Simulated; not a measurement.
A plane-wave DFT run (scalar-relativistic PAW potentials unless the input names others): input and command.

```yaml
crystal:
  lattice:
    - [5.1442368353, 0.0, 0.0]
    - [0.0, 5.1442368353, 0.0]
    - [0.0, 0.0, 4.0868734778]
  atoms:
    - { symbol: Tl, position: [0.0, 0.0, 0.0] }
    - { symbol: Tl, position: [0.5, 0.5, 0.0] }
    - { symbol: S, position: [0.0, 0.5, 0.2921646676] }
    - { symbol: S, position: [0.5, 0.0, 0.7078353324] }
basis:
  ecutwfc: 420
kpoints:
  mp_grid: { grid: [1, 1, 1] }
hamiltonian:
  xc: pbe
scf:
  occupations: { method: gaussian, width: 0.1 }
  max_iter: 100
output:
  forces: true
  eigenvalues: true
  stress: true
```

```bash
dft run input.yaml --threads 1 --pin off --max-ram 2560MiB --backend cpu --events-out ev --progress --plain --runs-dir out
```

Abridged log:
```
Pseudopotentials: kind: paw
Pseudopotential: Tl, paw, valence charge 13, recommended cutoff 420 eV (normal)
Pseudopotential: S, paw, valence charge 6, recommended cutoff 420 eV (normal)
Functional definition: PBE
Crystal: 4 atoms, lattice volume = 108.152 Å³
Basis set: ecut = 420 eV, 2085 PW (Γ), exchange–correlation on 72×72×60 points (8 copies of the dense FFT grid, shifted against one another)
Bands: 23, of which v1, the nominal top of the filled ones, is band 19 counted from 1 (18 counted from 0)
Symmetry: 16 space group operations
Space group: P4/nmm (ITA 129), of the structure as read, at distance tolerance 4.8e-5 Å
k-points: 1
Initial density: superposition of atomic densities (neutral atoms: chi_scale 0, normalization atom), corrected by the library's trained network
Initial wavefunctions: pseudopotential atomic-orbital guess
Functional: x = pbe(κ = 0.804, μ = 0.21951497), c = pbe(β = 0.06672455)
SCF iter   1: F=—  HF=-24692.685388 eV  |F-HF|=—  |Δ(HF+E_count)|=         —  Δρ=2.86e-2  dr2=1.03e0  ethr=1.77e-3  ⟨swp⟩=6.0  Hψ=100  notcnv=0
SCF iter   2: F=—  HF=-24692.432674 eV  |F-HF|=—  |Δ(HF+E_count)|=   2.53e-1  Δρ=1.42e-2  dr2=2.83e-1  ethr=1.77e-3  ⟨swp⟩=2.0  Hψ=33  notcnv=0
SCF iter   3: F=—  HF=-24692.350669 eV  |F-HF|=—  |Δ(HF+E_count)|=   8.20e-2  Δρ=3.45e-3  dr2=2.76e-2  ethr=7.45e-4  ⟨swp⟩=2.0  Hψ=46  notcnv=0
SCF iter   4: F=—  HF=-24692.354228 eV  |F-HF|=—  |Δ(HF+E_count)|=   3.56e-3  Δρ=1.45e-3  dr2=3.22e-3  ethr=7.25e-5  ⟨swp⟩=3.0  Hψ=52  notcnv=0
SCF iter   5: F=—  HF=-24692.357627 eV  |F-HF|=—  |Δ(HF+E_count)|=   3.40e-3  Δρ=2.50e-4  dr2=8.19e-5  ethr=8.46e-6  ⟨swp⟩=2.0  Hψ=44  notcnv=0
SCF iter   6: F=—  HF=-24692.357913 eV  |F-HF|=—  |Δ(HF+E_count)|=   2.86e-4  Δρ=6.03e-5  dr2=5.42e-6  ethr=2.15e-7  ⟨swp⟩=2.0  Hψ=43  notcnv=0
SCF iter   7: F=—  HF=-24692.357916 eV  |F-HF|=—  |Δ(HF+E_count)|=   3.60e-6  Δρ=1.62e-5  dr2=3.44e-7  ethr=1.43e-8  ⟨swp⟩=2.0  Hψ=43  notcnv=0
SCF iter   8: F=-24692.357916 eV  HF=-24692.357916 eV  |F-HF|=1.41e-8  |Δ(HF+E_count)|=   2.65e-7  Δρ=4.29e-6  dr2=2.00e-8  ethr=2.63e-10  ⟨swp⟩=6.0  Hψ=103  notcnv=0
SCF 1 converged in 8 iterations: F = -24692.357916 eV  dr2 = 2.00e-8
SCF converged after 8 iterations
Free energy (F): -24692.357916 eV
Harris-Foulkes:  -24692.357916 eV  (|F-HF|=1.41e-8)
Internal energy: -24692.245417 eV  (E = F + TS)
E sigma→0 (E₀):  -24692.301666 eV
Entropy (-TS):   -0.112500 eV (-28.125 meV/atom)
Fermi energy:    5.532954 eV
--- Forces (eV/Å), atoms counted from 1 ---
  atom   1  Tl     0.00000000     0.00000000     0.00000000
  atom   2  Tl     0.00000000     0.00000000     0.00000000
  atom   3  S      0.00000000     0.00000000    -0.61845125
  atom   4  S      0.00000000     0.00000000     0.61845125
--- Stress (GPa, compression-positive) ---
       16.929757       0.000000       0.000000
        0.000000      16.929757       0.000000
        0.000000       0.000000     -17.686384
  P = ⅓ Tr σ = 5.3910 GPa (53.910 kbar)
```

**Question.** What should be changed?

**Answer.** The fault is one k-point for a small cell (kpoints.mp_grid.grid: [10, 10, 12] → [1, 1, 1], the first being the value of the sound run). Setting it back cures it. The run converged all the same, with an energy at zero smearing 88.29 meV/atom above the reference's, pressure 5.39 GPa, largest force 0.618 eV/Å, gap on the mesh 0.01 eV, so convergence alone doesn't show that an input is right. A reference run on usual settings, whose relaxation ended at this geometry, converged, and the end of its own relaxation has pressure 0.00 GPa, largest force 0.004 eV/Å, no gap on the mesh.

Time: 1.1 s on 1 thread of Intel(R) Xeon(R) Platinum 8259CL CPU @ 2.50GHz (Skylake/Cascade Lake) (shared host), peak memory 0.34 GiB.